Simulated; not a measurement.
Method: DFT PBE, scalar-relativistic, plane waves, PAW. Cutoff 420 eV, Γ-centred meshes of about 0.25 Å⁻¹ or finer for metals and 0.3 Å⁻¹ for insulators (2π included), Gaussian smearing. No spin polarisation.

All energies are static (0 K, no zero-point motion).

Compare these two cells of LiZnF3, each relaxed at this level.

1. Space group I4mm (No. 107), tetragonal, a = 3.799 Å, c = 10.460 Å. Around Li lie 1 F at 1.78 Å and 4 F at 2.07 Å; Zn has 1 F at 1.86 Å and 4 F at 2.05 Å; F on a site of symmetry 2mm is surrounded by 2 Zn at 2.05 Å and 2 Li at 2.07 Å; around F on a site of symmetry 4mm lie 1 Li at 1.78 Å and 1 Zn at 1.86 Å.

2. Space group P6_322 (No. 182), hexagonal, a = 5.099 Å, c = 5.192 Å. Around Li lie 6 F at 2.18 Å; Zn is surrounded by 6 F at 2.06 Å; F is surrounded by 2 Zn at 2.06 Å and 2 Li at 2.18 Å.

Question: Which form is favoured at zero pressure, and by what margin per atom?

Answer: Cell 1 is lower, by 70 meV/atom. Cell 1 has space group I4mm (No. 107), 15.1 Å³/atom and a gap of 4.55 eV on its mesh; cell 2 has space group P6_322 (No. 182), 11.7 Å³/atom and a gap of 4.76 eV. Counting F atoms around Li and Zn (those within 1.25 times the shortest such distance or 1.15 times the sum of covalent radii; a plus sign parts nearer from farther groups), cell 1 has Li 1+4, Zn 1+4 and cell 2 has Li 6, Zn 6. The lower one is the more open, so pressure narrows the difference. Both come from trial cells of a structure search, whose lowest cell (R-3, 11.2 Å³/atom) lies 32 meV/atom below the lower of the two.

Kohn–Sham gaps at this level usually fall short of measured ones. With atoms moved at random, cell 2 went lower on a coarse mesh, which no converged run confirmed. With atoms moved at random, cell 1 came back. Some types were kept out of the candidates beforehand, so the set may lack a known form.

Run times: 3 of the runs behind this (PBE cell relaxation; inputs of 5 to 10 atoms) needed 11 to 47 s of wall time each, on 1 to 4 threads of Arm Neoverse V2. Launch command of the longest: `dft run input.yaml --threads 1 --pin off --max-ram 2560MiB --backend cpu --events-out ev --progress --plain --runs-dir out`. The hosts were shared with other jobs. The program was a development build.
